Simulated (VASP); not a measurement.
# S (Pm-3m) in VASP: electric field gradients with LDA

Aim: the electric field gradients of S with LDA.

All numbers are computed with VASP 6.6.1; they aren't measurements. Logs are shortened: lines on timing, memory, paths and dates and some standing lists are left out, and cuts for length are marked.

## Step 1: The structure

It takes space group Pm-3m (No. 221, cubic). The conventional cell has a = 2.580 Å, b = 2.580 Å, c = 2.580 Å, α = 90.00°, β = 90.00°, γ = 90.00°. S (site symmetry m-3m) is surrounded by 6 S at 2.58 Å.

This isn't the form of S at room conditions, which is orthorhombic, of S8 rings.

## Step 2: Electric field gradients, LDA

File INCAR:

```
SYSTEM = S
PREC = Accurate ; ENCUT = 520
EDIFF = 1E-8 ; ISMEAR = -1
SIGMA = 0.08 ; LREAL = .False.
LASPH = .True. ; NELM = 80
ALGO = Fast ; ISIF = 2
LWAVE = .False. ; LCHARG = .False.
GGA = CA ; LEFG = .True.
NBANDS = 9
```

File KPOINTS:

```
Automatic mesh
0
Gamma
  16 16 16
  0 0 0
```

File POSCAR:

```
S
1.0
    2.5802925836      0.0000000000      0.0000000000
    0.0000000000      2.5802925836      0.0000000000
    0.0000000000      0.0000000000      2.5802925836
S
1
Direct
    0.0000000000      0.0000000000      0.0000000000
```

Potentials or basis: VASP PAW LDA potentials, release 64 (S).

On the command line:

```bash
$ cat potpaw_LDA.64/S/POTCAR > POTCAR
$ mpirun -np 1 vasp_std > vasp.out
```

OUTCAR:

```text
SYSTEM = S
   PREC = Accurate
   ENCUT = 520
   EDIFF = 1E-8
   ISMEAR = -1
   LREAL = .False.
   LASPH = .True.
   NELM = 80
   ISIF = 2
   GGA = CA

 ion  position               nearest neighbor table
   1  0.000  0.000  0.000-

  LATTYP: Found a simple cubic cell.
 ALAT       =     2.5802925836

  Lattice vectors:

 A1 = (   2.5802925836,   0.0000000000,   0.0000000000)
 A2 = (   0.0000000000,   2.5802925836,   0.0000000000)
 A3 = (   0.0000000000,   0.0000000000,   2.5802925836)

Analysis of symmetry for initial positions (statically):
=====================================================================
 Subroutine PRICEL returns:
 Original cell was already a primitive cell.

 Routine SETGRP: Setting up the symmetry group for a
 simple cubic supercell.

 Subroutine GETGRP returns: Found 48 space group operations
 (whereof 48 operations were pure point group operations)
 out of a pool of 48 trial point group operations.

The static configuration has the point symmetry O_h .

Analysis of symmetry for dynamics (positions and initial velocities):
=====================================================================
 Subroutine PRICEL returns:
 Original cell was already a primitive cell.

 Routine SETGRP: Setting up the symmetry group for a
 simple cubic supercell.

 Subroutine GETGRP returns: Found 48 space group operations
 (whereof 48 operations were pure point group operations)
 out of a pool of 48 trial point group operations.

The dynamic configuration has the point symmetry O_h .

 Subroutine INISYM returns: Found 48 space group operations
 (whereof 48 operations are pure point group operations),
 and found     1 'primitive' translations

----------------------------------------------------------------------------------------

                                     Primitive cell

  volume of cell :      17.1794

  direct lattice vectors                    reciprocal lattice vectors
     2.580292584  0.000000000  0.000000000     0.387552949  0.000000000  0.000000000
     0.000000000  2.580292584  0.000000000     0.000000000  0.387552949  0.000000000
     0.000000000  0.000000000  2.580292584     0.000000000  0.000000000  0.387552949

  length of vectors
     2.580292584  2.580292584  2.580292584     0.387552949  0.387552949  0.387552949

  position of ions in fractional coordinates (direct lattice)
     0.000000000  0.000000000  0.000000000

  ion indices of the primitive-cell ions
   primitive index   ion index
                 1           1

----------------------------------------------------------------------------------------

 KPOINTS: Automatic mesh

Automatic generation of k-mesh.
 Grid dimensions read from file:
 generate k-points for:   16   16   16

 Generating k-lattice:

  Cartesian coordinates                     Fractional coordinates (reciprocal lattice)
     0.024222059  0.000000000  0.000000000     0.062500000  0.000000000  0.000000000
     0.000000000  0.024222059  0.000000000     0.000000000  0.062500000  0.000000000
     0.000000000  0.000000000  0.024222059     0.000000000  0.000000000  0.062500000

  Length of vectors
     0.024222059  0.024222059  0.024222059

  Shift w.r.t. Gamma in fractional coordinates (k-lattice)
     0.000000000  0.000000000  0.000000000

 Subroutine IBZKPT returns following result:
 ===========================================

 Found    165 irreducible k-points:

 Following reciprocal coordinates:
            Coordinates               Weight
  0.000000  0.000000  0.000000      1.000000
  0.062500  0.000000  0.000000      6.000000
  0.125000  0.000000  0.000000      6.000000
  0.187500  0.000000  0.000000      6.000000
  0.250000  0.000000  0.000000      6.000000
  0.312500  0.000000  0.000000      6.000000
[... 16 lines left out ...]
  0.437500  0.125000  0.000000     24.000000
  0.500000  0.125000  0.000000     12.000000
 [... further k-points ...]
   k-points           NKPTS =    165   k-points in BZ     NKDIM =    165   number of bands    NBANDS=      9
   number of dos      NEDOS =    301   number of ions     NIONS =      1
   total plane-waves  NPLWV =   8000
   dimension x,y,z NGX =    20 NGY =   20 NGZ =   20
   dimension x,y,z NGXF=    40 NGYF=   40 NGZF=   40
   ions per type =               1
   NGX,Y,Z   is equivalent  to a cutoff of  12.89, 12.89, 12.89 a.u.
   NGXF,Y,Z  is equivalent  to a cutoff of  25.77, 25.77, 25.77 a.u.
 SYSTEM =  S
   PREC   = accura    normal or accurate (medium, high low for compatibility)
   ISTART =      0    job   : 0-new  1-cont  2-samecut
   ICHARG =      2    charge: 1-file 2-atom 10-const
   ISPIN  =      1    spin polarized calculation?
   LNONCOLLINEAR =      F non collinear calculations
   LSORBIT =      F    spin-orbit coupling
   LASPH  =      T    aspherical Exc in radial PAW
   ENCUT  =  520.0 eV  38.22 Ry    6.18 a.u.   4.80  4.80  4.80*2*pi/ulx,y,z
   NELM   =     80;   NELMIN=  2; NELMDL= -5     # of ELM steps
   EDIFF  = 0.1E-07   stopping-criterion for ELM
   LREAL  =      F    real-space projection
   EDIFFG = 0.1E-06   stopping-criterion for IOM
   NSW    =      0    number of steps for IOM
   IBRION =     -1    ionic relax: 0-MD 1-quasi-New 2-CG
   NFREE  =      0    steps in history (QN), initial steepest desc. (CG)
   ISIF   =      2    stress and relaxation
   ISYM   =      2    0-nonsym 1-usesym 2-fastsym
   POTIM  = 0.5000    time-step for ionic-motion
   TEBEG  =    0.0;   TEEND  =   0.0 temperature during run
   PSTRESS=    0.0 pullay stress
   NELECT =       6.0000    total number of electrons
   NUPDOWN=      -1.0000    fix difference up-down
   EMIN   =  10.00;   EMAX   =-10.00  energy-range for DOS
   EFERMI =   0.00;   METHOD = LEGACY
   ISMEAR =    -1;   SIGMA  =   0.08  broadening in eV -4-tet -1-fermi 0-gaus
   EFERMI_NEDOS =   21; number of points for ismear=-14 and -15
   IALGO  =     68    algorithm
   IMIX   =      4    mixing-type and parameters
     AMIX     =   0.40;   BMIX     =  1.00
     AMIX_MAG =   1.60;   BMIX_MAG =  1.00
  volume/ion in A,a.u.               =      17.18       115.93
  Fermi-wavevector in a.u.,A,eV,Ry     =   1.152895  2.178655 18.084403  1.329166
  Thomas-Fermi vector in A             =   2.289542
   LORBIT       =      0    0 simple, 1 ext, 2 COOP (PROOUT), +10 PAW based schemes
   GGA     = CA    functional components
   LHFCALC =     F    Hartree Fock is set to
   AEXX    =    0.0000 exact exchange contribution
   IVDW    =     0    specifies the selected vdW correction
   LEPSILON=     F    determine dielectric tensor
   LRPA    =     F    only Hartree local field effects (RPA)
 non-spin polarized calculation
 RMM-DIIS sequential band-by-band and
  energy-cutoff  :      520.00
  volume of cell :       17.18
 maximum number of plane-waves:       480
 NGX is ok and might be reduce to    20
   NGX =  9   NGY =  9   NGZ =  9

 number of electron       5.9999999 magnetization

 Free energy of the ion-electron system (eV)
  ---------------------------------------------------
  ext. energy  EPLUGINS =         0.00000000
  ---------------------------------------------------
  free energy    TOTEN  =        -4.29906608 eV

  energy without entropy =       -4.29055763  energy(sigma->0) =       -4.29481185

 E-fermi :   6.7749     XC(G=0): -10.8184

 val. band max:        6.7608210947   @ k =   0.5000   0.4375   0.2500
 cond. band min:       6.8564794010   @ k =   0.5000   0.5000   0.2500
 fundamental gap:      0.0956583063
 Fermi energy:         6.7749358373

 k-point     1 :       0.0000    0.0000    0.0000
  band No.  band energies     occupation
      1     -10.0563      2.00000
      2       8.3201      0.00000
      3       8.3201      0.00000
      4       8.3201      0.00000
      5      14.2409      0.00000
      6      14.2409      0.00000
      7      16.8541      0.00000
      8      28.5910      0.00000
      9      28.5910      0.00000

 k-point     2 :       0.0625    0.0000    0.0000
  band No.  band energies     occupation
      1      -9.9872      2.00000
      2       7.6208      0.00005
      3       8.3664      0.00000
      4       8.3664      0.00000
      5      14.3009      0.00000
      6      14.8394      0.00000
      7      17.1315      0.00000
      8      27.9902      0.00000
      9      27.9908      0.00000
[... 253 lines left out ...]
 k-point    24 :       0.5000    0.1250    0.0000
  band No.  band energies     occupation
      1      -7.0114      2.00000
      2      -0.9717      2.00000
      3       7.9949      0.00000
      4      10.0076      0.00000
      5      16.9404      0.00000
      6      17.5808      0.00000
      7      20.9079      0.00000
      8      21.6562      0.00000
      9      23.2866      0.00000

 [... further k-points ...]

------------------------ aborting loop because EDIFF is reached ----------------------------------------

  FORCE on cell =-STRESS in cart. coord.  units (eV):
  Direction    XX          YY          ZZ          XY          YZ          ZX
  --------------------------------------------------------------------------------------
  -------------------------------------------------------------------------------------
  Total       -0.6011630     -0.6011630     -0.6011630      0.0000000     -0.0000000      0.0000000
  in kB      -56.0655306    -56.0655306    -56.0655306      0.0000000     -0.0000000      0.0000000
  external PRESSURE =     -56.0655306 kB  Pullay stress =       0.0000000 kB

 VOLUME and BASIS-vectors are now :
 -----------------------------------------------------------------------------
  energy-cutoff  :      520.00
  volume of cell :       17.18
      direct lattice vectors                 reciprocal lattice vectors
     2.580292584  0.000000000  0.000000000     0.387552949  0.000000000  0.000000000
     0.000000000  2.580292584  0.000000000     0.000000000  0.387552949  0.000000000
     0.000000000  0.000000000  2.580292584     0.000000000  0.000000000  0.387552949

 POSITION                                       TOTAL-FORCE (eV/Angst)
 -----------------------------------------------------------------------------------
      0.00000      0.00000      0.00000         0.000000      0.000000      0.000000
 -----------------------------------------------------------------------------------
    total drift:                               -0.000000     -0.000000      0.000000

  FREE ENERGIE OF THE ION-ELECTRON SYSTEM (eV)
  ---------------------------------------------------
  free  energy   TOTEN  =        -4.2990660808 eV

  energy  without entropy=       -4.2905576287  energy(sigma->0) =       -4.29481185

 Electric field gradients (V/A^2)
---------------------------------------------------------------------
 ion       V_xx      V_yy      V_zz      V_xy      V_xz      V_yz
---------------------------------------------------------------------
   1      -0.000    -0.000     0.000     0.000     0.000     0.000
---------------------------------------------------------------------

 Electric field gradients after diagonalization (V/A^2)
 (convention: |V_zz| > |V_xx| > |V_yy|)
----------------------------------------------------------------------
 ion       V_xx      V_yy      V_zz     asymmetry (V_yy - V_xx)/ V_zz
----------------------------------------------------------------------
   1      -0.000     0.000    -0.000      -1.232
----------------------------------------------------------------------

           NMR quadrupolar parameters

 Cq : quadrupolar parameter    Cq=e*Q*V_zz/h
 eta: asymmetry parameters     (V_yy - V_xx)/ V_zz
 Q  : nuclear electric quadrupole moment in mb (millibarn)
----------------------------------------------------------------------
 ion       Cq(MHz)       eta       Q (mb)
----------------------------------------------------------------------
   1      -0.000      -1.232       1.000
----------------------------------------------------------------------
```

It took 19 s on 1 thread of Intel Xeon Platinum 8488C (Sapphire Rapids), shared host; peak memory 0.12 GiB.

What came out:

```yaml
Free_energy: -4.2991 eV
Pressure: -5.6 GPa
Band_gap_on_the_k_mesh: none (metal or under the smearing width)
```

Electric field gradients, principal values (V/Å²):
```csv
atom,Vxx,Vyy,Vzz
1 S,0.000,0.000,0.000
```
